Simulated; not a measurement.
## Structures of CoC3: which is lowest?

Plane-wave DFT with scalar-relativistic PAW potentials, cutoff 420 eV, Γ-centred meshes chosen by cell and gap, Gaussian smearing with energies taken to zero width. Every cell was relaxed (cell and atoms) in a run of its own, within the symmetry of its start. Functional: PBE.

Relaxed structures (starts from databases or built by putting these elements on another compound's sites):
A. Pm-3m, 4 atoms in the computed cell, a = 3.119 Å; sites (symmetry × multiplicity) Co m-3m × 1, C 4/mm.m × 3; start: built
B. R-3c, 8 atoms in the computed cell, a = 5.120 Å, c = 8.534 Å; sites (symmetry × multiplicity) Co -3. × 6, C .2 × 18; start: built

**Question.** Rank them by energy. Could pressure change the order?

**Answer.**
| structure | group | E − E(lowest) (meV/atom) | V (Å³/atom) | gap on mesh (eV) |
| --- | --- | --- | --- | --- |
| B | R-3c | 0.0 | 8.07 | 0.00 |
| A | Pm-3m | 323 | 7.58 | 0.00 |

B is lowest, 323 meV/atom under A. A is denser by 0.49 Å³/atom, so pressure favours it: ΔE/ΔV, with ΔE in eV and 1 eV/Å³ = 160.2 GPa, gives about 106 GPa for equal enthalpy if both cells were rigid; at such pressures compression changes ΔV much, so this is a scale only. Other structures may lie lower than all of these, and vibrations aren't counted.

Spin polarisation was left out, and a magnetic state may lie lower.

Of two timed runs behind this (PBE cell relaxation; inputs of 4 to 8 atoms), the shorter took 14 s of wall time and the longer 3.3 min, on one thread of Arm Neoverse V2. Launch command: `dft run input.yaml --threads 1 --pin off --max-ram 2560MiB --backend cpu --events-out ev --progress --plain --runs-dir out`. The hosts were shared, so the times are rough. The program was a development build.
